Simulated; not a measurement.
Theory: DFT PBE, scalar-relativistic, plane waves, PAW. Cutoff 420 eV, Γ-centred meshes of about 0.25 Å⁻¹ or finer for metals and 0.3 Å⁻¹ for insulators (2π included), Gaussian smearing. No spin polarisation.

Temperature and zero-point effects are left out.

Two forms of LaHfO were relaxed alike.

A.

```
La Hf O
1.0
     3.71335    0.00000    0.00000
     0.00000    5.27442    0.00000
     0.00000    0.00000    6.74316
La Hf O
2 2 2
Direct
  0.00000 0.50000 0.61076
  0.50000 0.00000 0.38924
  0.50000 0.50000 0.07513
  0.00000 0.00000 0.92487
  0.50000 0.50000 0.38049
  0.00000 0.00000 0.61951
```

B.

```
La Hf O
1.0
     3.71960    0.00000    0.00000
     0.00000    3.71960    0.00000
     0.00000    0.00000    4.30025
La Hf O
1 1 1
Direct
  0.50000 0.50000 0.50000
  0.00000 0.00000 0.00000
  0.00000 0.00000 0.50000
```

Task: Which is lower in energy, and by how much?

Result: B is lower, by 201 meV/atom. A has space group Pmmn (No. 59), 22.0 Å³/atom and no gap on its mesh; B has space group P4/mmm (No. 123), 19.8 Å³/atom and no gap. Counting O atoms around Hf and La (those within 1.25 times the shortest such distance or 1.15 times the sum of covalent radii, 1.27 where that leaves under three), A has La 4, Hf 1 and B has La 4, Hf 2. The denser one is the lower, and pressure would at first widen the difference. Both come from trial cells of a structure search, whose lowest cell (Cmmm, 19.8 Å³/atom) lies 11 meV/atom below the lower of the two.

These runs have no spin–orbit coupling, which can matter for Hf. In P4/mmm an odd number of electrons in the primitive cell allows no gap without spin; a larger cell or a magnetic state could open one. A magnetic state wasn't ruled out in cells without spin, among them P4/mmm. B has imaginary phonons (to 50i cm⁻¹), so it is a saddle point at this level. A kick in its own cell came back all the same. Other cells relaxed within their symmetry can be saddle points. Some structure types and database cells were kept out of the candidates from the start, so a known form may be missing.

Wall times, where recorded: PBE cell relaxation (3 runs, 3 to 6 atoms), 26 s to 8.3 min each on 1 to 4 threads; PBE phonon run, 3.5 min on 3 threads. They ran on Intel Xeon 6975P-C (Granite Rapids). Launch command of the longest: `dft run input.yaml --threads 1 --pin off --max-ram 2560MiB --backend cpu --events-out ev --progress --plain --runs-dir out`. This isn't a like-for-like benchmark. The hosts were shared, and the program was a development build.
